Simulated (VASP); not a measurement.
Crystal: CeO.

```
CELL_PARAMETERS angstrom
1.23186 0.71121 3.93039
-1.23186 0.71121 3.93039
0.00000 -1.42242 3.93039
ATOMIC_POSITIONS crystal
Ce 0.50000 0.50000 0.50000
O 0.00000 0.00000 0.00000
```

The cell comes from a database or a generator and needn't be the stable form of this composition.

Base run:

- Program: VASP 6.6.1
- Functional: PBE
- Potentials or basis: VASP PAW PBE potentials, release 64 (Ce, O)
- Cutoff: 520 eV
- k mesh: 9 × 9 × 9
- Occupations: gaussian, width 0.05 eV
- Spin: collinear spin, ferromagnetic start
- Starting moments: [1.0, 0.0] μB
- Fixed moment: 2 μB

Its results: pressure 137.6 GPa; net moment 2.00 μB per cell; site moments Ce +1.78; O +0.26 μB.

Q: The run is repeated on the same cell with these changes: fixed moment from 2 μB to none; further incar settings from ALGO = Normal; EDIFF = 1e-06 to ALGO = Fast; EDIFF = 1e-06. What comes out?

A: Pressure 128.4 GPa; net moment -0.05 μB per cell; site moments Ce -0.06; O +0.00 μB.

Caveats: the magnetic or orbital state may not be the lowest; the pressure on the cell as given is tens of GPa; the total moment is fixed, so each spin has its own Fermi level (some runs).

Cost: of two timed runs behind this (PBE single point; inputs of 2 atoms), the shorter needed 64 s of wall time and the longer 3.3 min, on one MPI rank of Intel Xeon Platinum 8559C (Emerald Rapids). Launch command: `mpirun -np 1 vasp_std > vasp.out`. The hosts were shared, so the times are rough.
